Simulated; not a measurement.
input.yaml

```yaml
crystal:
  lattice:
    - [12.0, 0.0, 0.0]
    - [0.0, 12.3, 0.0]
    - [0.0, 0.0, 12.6]
  atoms:
    - { symbol: I, position: [0.5, 0.5, 0.3936507937] }
    - { symbol: I, position: [0.5, 0.5, 0.6063492063] }
hamiltonian:
  xc: revpbe
  pseudopotentials:
    kind: paw
    paw:
      I: "pseudopotentials/I.paw"
basis:
  ecutwfc: 420
  fft_grid_basis: typed
kpoints:
  mp_grid: { grid: [1, 1, 1], shift: [0, 0, 0] }
magnetization:
  spin_polarized: false
scf:
  occupations: { method: fermi_dirac, width: 0.01 }
relax:
  max_steps: 60
  f_tol: 0.01
```

and its output:

```
Engine: dft, x86_64-unknown-linux-gnu
Pseudopotentials: kind: paw
Pseudopotential: I, paw, valence charge 17, recommended cutoff 420 eV (normal) 
Functional definition: revPBE
  parameter kappa = 1.245
  parameter beta = 0.06672455060314922
  exchange = pbe_x(kappa = kappa, mu = beta*pi^2/3)
  correlation = pbe_c(beta = beta)
Crystal: 2 atoms, lattice volume = 1859.760 Å³
Basis set: ecut = 420 eV, 36331 PW (Γ), exchange–correlation on 162×180×180 points (8 copies of the dense FFT grid, shifted against one another)
Bands: 21, of which v1, the nominal top of the filled ones, is band 17 counted from 1 (16 counted from 0)
Symmetry: 8 space group operations
Space group: Pmmm (ITA 47), of the structure as read, at distance tolerance 1.2e-4 Å
k-points: 1
Non-local potential: I, projectors of the file, l = 0: 2, l = 1: 2, l = 2: 2, l = 3: 2
PAW form: soft (Blöchl's): semilocal exchange-correlation on the pseudo side does not see the compensation charge
PAW frozen core: I, regenerated for the run's functional, and the local potential with it (the file was generated under x = pbe(κ = 0.804, μ = 0.2195149727645171), c = pbe(β = 0.06672455060314922))
PAW one-centre angular grid: I, 590 points (default); XC on 64 Gauss nodes
Initial density: superposition of atomic densities (neutral atoms: chi_scale 0, normalization atom), corrected by the library's trained network
Initial wavefunctions: pseudopotential atomic-orbital guess
Functional: x = revpbe(κ = 1.245, μ = 0.2195149727645171), c = pbe(β = 0.06672455060314922)
SCF iter   1: F=—  HF=-15038.766344 eV  |F-HF|=—  |Δ(HF+E_count)|=         —  Δρ=3.94e-4  dr2=3.09e-3  ethr=1.77e-3  ⟨swp⟩=10.0  Hψ=134  notcnv=0
SCF iter   2: F=—  HF=-15038.769759 eV  |F-HF|=—  |Δ(HF+E_count)|=   3.41e-3  Δρ=2.36e-4  dr2=1.82e-3  ethr=9.10e-6  ⟨swp⟩=6.0  Hψ=65  notcnv=0
SCF iter   3: F=—  HF=-15038.769396 eV  |F-HF|=—  |Δ(HF+E_count)|=   3.63e-4  Δρ=1.27e-4  dr2=2.30e-4  ethr=5.36e-6  ⟨swp⟩=4.0  Hψ=48  notcnv=0
SCF iter   4: F=—  HF=-15038.769687 eV  |F-HF|=—  |Δ(HF+E_count)|=   2.91e-4  Δρ=4.61e-5  dr2=3.33e-5  ethr=6.75e-7  ⟨swp⟩=6.0  Hψ=51  notcnv=0
SCF iter   5: F=—  HF=-15038.769698 eV  |F-HF|=—  |Δ(HF+E_count)|=   1.08e-5  Δρ=2.44e-5  dr2=2.36e-5  ethr=9.81e-8  ⟨swp⟩=6.0  Hψ=48  notcnv=0
SCF iter   6: F=—  HF=-15038.769690 eV  |F-HF|=—  |Δ(HF+E_count)|=   7.62e-6  Δρ=1.08e-5  dr2=4.47e-6  ethr=6.95e-8  ⟨swp⟩=2.0  Hψ=24  notcnv=0
SCF iter   7: F=-15038.769689 eV  HF=-15038.769689 eV  |F-HF|=2.58e-9  |Δ(HF+E_count)|=   1.32e-6  Δρ=1.04e-6  dr2=1.76e-8  ethr=7.35e-9  ⟨swp⟩=5.0  Hψ=73  notcnv=0
SCF 1 converged in 7 iterations: F = -15038.769689 eV  dr2 = 1.76e-8
relax step   1: F+E_penalty+E_count = -15038.76968890 eV  Δ(F+E_penalty+E_count) = +0.000e0 eV  max|allowed force component| = 1.561e-1 eV/Å  Δτ_max = 0.0000 Å  (7 SCF iters, dr2 threshold 2.50e-6 eV, accepted)
Initial density: handed on by an earlier stage of this run
Initial wavefunctions: those handed on with the density
iter 1 solved again at ethr=1.60e-6 eV; its pass at ethr=3.10e-3 eV (dr2=5.46e-4 eV) is discarded
SCF iter   1: F=—  HF=-15038.770628 eV  |F-HF|=—  |Δ(HF+E_count)|=         —  Δρ=2.58e-4  dr2=6.34e-4  ethr=1.60e-6  ⟨swp⟩=5.0  Hψ=90  notcnv=0
SCF iter   2: F=—  HF=-15038.770488 eV  |F-HF|=—  |Δ(HF+E_count)|=   1.40e-4  Δρ=8.09e-5  dr2=8.34e-5  ethr=1.60e-6  ⟨swp⟩=3.0  Hψ=42  notcnv=0
SCF iter   3: F=—  HF=-15038.770478 eV  |F-HF|=—  |Δ(HF+E_count)|=   1.02e-5  Δρ=4.36e-5  dr2=1.33e-5  ethr=2.45e-7  ⟨swp⟩=2.0  Hψ=29  notcnv=0
SCF iter   4: F=-15038.770482 eV  HF=-15038.770482 eV  |F-HF|=8.06e-7  |Δ(HF+E_count)|=   3.70e-6  Δρ=1.12e-5  dr2=9.09e-7  ethr=4.48e-9  ⟨swp⟩=4.0  Hψ=91  notcnv=0
SCF 2 converged in 4 iterations: F = -15038.770482 eV  dr2 = 9.09e-7
relax step   2: F+E_penalty+E_count = -15038.77048231 eV  Δ(F+E_penalty+E_count) = -7.934e-4 eV  max|allowed force component| = 8.326e-2 eV/Å  Δτ_max = 0.0114 Å  (4 SCF iters, dr2 threshold 1.52e-6 eV, accepted)
SCF iter   1: F=—  HF=-15038.770773 eV  |F-HF|=—  |Δ(HF+E_count)|=         —  Δρ=8.36e-5  dr2=6.88e-5  ethr=2.25e-6  ⟨swp⟩=6.0  Hψ=69  notcnv=0
SCF iter   2: F=—  HF=-15038.770825 eV  |F-HF|=—  |Δ(HF+E_count)|=   5.17e-5  Δρ=2.36e-5  dr2=8.14e-6  ethr=2.02e-7  ⟨swp⟩=2.0  Hψ=47  notcnv=0
SCF iter   3: F=—  HF=-15038.770823 eV  |F-HF|=—  |Δ(HF+E_count)|=   1.67e-6  Δρ=1.32e-5  dr2=1.15e-6  ethr=2.39e-8  ⟨swp⟩=3.0  Hψ=41  notcnv=0
SCF iter   4: F=-15038.770823 eV  HF=-15038.770823 eV  |F-HF|=1.51e-8  |Δ(HF+E_count)|=   6.98e-8  Δρ=5.46e-6  dr2=2.04e-7  ethr=1.27e-9  ⟨swp⟩=4.0  Hψ=66  notcnv=0
SCF 3 converged in 4 iterations: F = -15038.770823 eV  dr2 = 2.04e-7
relax step   3: F+E_penalty+E_count = -15038.77082292 eV  Δ(F+E_penalty+E_count) = -3.406e-4 eV  max|allowed force component| = 2.369e-3 eV/Å  Δτ_max = 0.0040 Å  (4 SCF iters, dr2 threshold 4.33e-7 eV, accepted)
iter 1 solved again at ethr=6.01e-10 eV; its pass at ethr=3.10e-3 eV (dr2=2.04e-7 eV) is discarded
SCF iter   1: F=—  HF=-15038.770808 eV  |F-HF|=—  |Δ(HF+E_count)|=         —  Δρ=5.47e-6  dr2=2.05e-7  ethr=6.01e-10  ⟨swp⟩=1.0  Hψ=66  notcnv=0
SCF iter   2: F=-15038.770823 eV  HF=-15038.770823 eV  |F-HF|=2.68e-8  |Δ(HF+E_count)|=   1.45e-5  Δρ=2.38e-6  dr2=4.09e-8  ethr=2.94e-10  ⟨swp⟩=3.0  Hψ=83  notcnv=0
SCF 4 converged in 2 iterations: F = -15038.770823 eV  dr2 = 4.09e-8
relax step   4: F+E_penalty+E_count = -15038.77082295 eV  Δ(F+E_penalty+E_count) = -2.584e-8 eV  max|allowed force component| = 2.260e-3 eV/Å  Δτ_max = 0.0000 Å  (2 SCF iters, accepted)
SCF converged after 2 iterations
Free energy (F): -15038.770823 eV
Harris-Foulkes:  -15038.770823 eV  (|F-HF|=2.68e-8)
Internal energy: -15038.770823 eV  (E = F + TS)
E sigma→0 (E₀):  -15038.770823 eV
Fermi energy:    -4.860452 eV
--- Per-component energies (eV) ---
  E_band       = -1135.916093
  E_kinetic    = 375.266477
  E_local      = -9735.097514  (includes V_loc(G=0)·N_el)
  E_nonlocal   = -183.894912
  E_hartree    = 4745.778730
  E_xc         = -254.794097
  E_vxc        = -254.372336  (∫ρ·V_xc dr)
  E_paw        = -9643.697844  (= ΣΔE_a)
  E_vpaw       = -829.375265  (= ΣTr[D̂ρ^β])
  E_aug_tail   = -0.000042  (compensation charges beyond the density's cutoff)
  E_ewald      = -342.244118
  E_core_change = -0.087504  (= ΣΔE_core)
  E_smearing   = -0.000000  (= −TS)
  E_closure    = -0.000000  (closes the sum)
  Σ components = -15038.770823   (vs F -15038.770823, Δ=0.00e0)
--- Forces (eV/Å), atoms counted from 1 ---
  atom   1  I      0.00000000     0.00000000     0.00226048
  atom   2  I      0.00000000    -0.00000000    -0.00226048
  max |Σ_I F_I| component: 0.00e0 eV/Å
--- Relaxed structure (4 steps of the walk, 4 accepted, 0 SCFs on fresh bases) ---
  F+E_penalty+E_count = -15038.77082295 eV   max|allowed force component| = 2.260e-3 eV/Å
  atoms:
    - { symbol: I, position: [0.5, 0.49999999999999994, 0.39305962273811745] }
    - { symbol: I, position: [0.5, 0.49999999999999994, 0.6069403772618827] }
```

Time and hardware: the revPBE relaxation behind this (2 atoms in its input) took 10 s of wall time on 2 threads of Intel Xeon Platinum 8488C (Sapphire Rapids). The host was shared with other jobs. The program was a development build.
